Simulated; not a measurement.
Level of theory: DFT PBE, scalar-relativistic, plane waves, PAW. Settings of the last relaxation (8-atom cell): 420 eV, 12×12×12 k points, Gaussian smearing of 0.02 eV, no spin polarisation.

The zero of energy is the elements' standard structures at the same level (N₂ as a molecule); no fitted shifts are applied.

Question: Suggest a trial structure for a tetragonal narrow-gap semiconductor made of Al, N and Sc, with a gap near 0.4 eV, a formation energy near −1.62 eV/atom and a density near 4.17 g/cm³, in a cell of 8 atoms.

Answer: Sc₃AlN₄, space group I4/mmm (No. 139). Sc on a site of symmetry -4m2 is surrounded by 6 N at 2.19–2.23 Å, 4 Al at 3.12 Å and 8 Sc at 3.12–3.15 Å; Sc on a site of symmetry 4/mmm has 6 N at 2.22–2.28 Å, 8 Sc at 3.12 Å and 4 Al at 3.15 Å; around Al lie 6 N at 2.10–2.22 Å and 12 Sc at 3.12–3.15 Å; around N on a site of symmetry mmm lie 4 Sc at 2.19–2.22 Å and 2 Al at 2.22 Å; 1 more site not described.

```xyz
8
Lattice="-2.2241 2.2241 4.3830 2.2241 -2.2241 4.3830 2.2241 2.2241 -4.3830" Properties=species:S:1:pos:R:3 pbc="T T T"
Sc    0.0000    2.2241    2.1915
Sc    2.2241    0.0000    2.1915
Sc    0.0000    0.0000    4.3830
Al    0.0000    0.0000    0.0000
N     0.0000    2.2241    0.0000
N     2.2241    0.0000    0.0000
N     0.0000    0.0000    2.1004
N     0.0000    0.0000    6.6655
```

* Volume per atom: 10.84 Å³
* Density: 4.17 g/cm³
* Formation energy: −1.618 eV/atom
* Gap on the 12×12×12 mesh of the 8-atom cell: 0.40 eV

The cell was found from a structure generator's guess, not taken from experiment. The answer needn't be unique; the calculation gave this one.

Kohn–Sham gaps at this level usually fall short of measured ones. A structure relaxed within its symmetry needn't be a true minimum. Another cell of Sc3AlN4 relaxed alike, in Cmmm, lies 18 meV/atom lower, so this cell isn't the stable form at this level.

Wall time of the runs with 8 atoms in the input, where recorded: PBE single point, 8 s; PBE cell relaxation (3 runs), 61 s to 1.8 min each. They ran on one thread of Intel Xeon at 2.7 GHz. Launch command: `dft run input.yaml --threads 1 --pin off --max-ram 2560MiB --backend cpu --events-out ev --progress --plain --runs-dir out`. The times give a sense of scale, and aren't a controlled comparison. The hosts were shared with other jobs. The program was a development build.
